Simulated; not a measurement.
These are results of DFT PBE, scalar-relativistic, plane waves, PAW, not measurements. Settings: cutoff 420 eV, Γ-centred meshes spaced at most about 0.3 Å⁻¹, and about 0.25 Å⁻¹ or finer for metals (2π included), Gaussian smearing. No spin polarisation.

All energies are static (0 K, no zero-point motion).

Question: Order these relaxed structures of Rb₃Sr₃Pb₂ by energy, lowest first, with the energy over the lowest of them.
A.

```xyz
8
Lattice="8.1873 0.0000 0.0000 -4.0937 7.0904 0.0000 0.0000 0.0000 6.2959" Properties=species:S:1:pos:R:3 pbc="T T T"
Rb    5.9898    3.4582    3.1479
Rb    2.1975    3.4582    3.1479
Rb    4.0937    0.1739    3.1479
Sr    2.1964    5.9950    0.0000
Sr   -2.1964    5.9950    0.0000
Sr    0.0000    2.1908    0.0000
Pb    0.0000    0.0000    3.1479
Pb    4.0937    2.3635    0.0000
```

B.

```xyz
8
Lattice="7.8223 0.0000 0.0000 -3.9111 6.7743 0.0000 0.0000 0.0000 7.9939" Properties=species:S:1:pos:R:3 pbc="T T T"
Rb    3.4721    0.0000    3.9970
Rb   -1.7360    3.0069    3.9970
Rb    2.1751    3.7674    3.9970
Sr    5.3641    0.0000    0.0000
Sr   -2.6821    4.6455    0.0000
Sr    1.2291    2.1288    0.0000
Pb    0.0000    0.0000    5.5690
Pb    0.0000    0.0000    2.4249
```

C.

```xyz
8
Lattice="4.8806 0.0000 0.0000 0.0000 5.8598 0.0000 0.0000 0.0000 12.8240" Properties=species:S:1:pos:R:3 pbc="T T T"
Rb    2.4403    0.0000    0.0000
Rb    0.0000    2.9299    6.4120
Rb    0.0000    2.9299    0.0000
Sr    2.4403    2.9299    3.3154
Sr    2.4403    2.9299    9.5086
Sr    2.4403    0.0000    6.4120
Pb    0.0000    0.0000    3.5173
Pb    0.0000    0.0000    9.3067
```

Answer: B (0 meV/atom), A (14 meV/atom), C (40 meV/atom). Forms: B P-62m; A P-6m2; C Pmmm. Counting all near atoms (those within 1.25 times the shortest distance at each site; a plus sign parts nearer from farther groups; a slash parts the counts of unlike sites): B has Rb 6+4, Sr 2+2, Pb 4+3; A has Rb 12, Sr 12, Pb 12; C has Rb 12/4+8/8+4, Sr 12/8+4, Pb 12. All come from invented guesses.

The k mesh leaves some 4 meV/atom of noise in the energy of each metallic cell. These runs have no spin–orbit coupling, which can matter for Pb. Cells relaxed within their symmetry can be saddle points. Some candidate types were left out of the draw beforehand, so a known form may be missing.
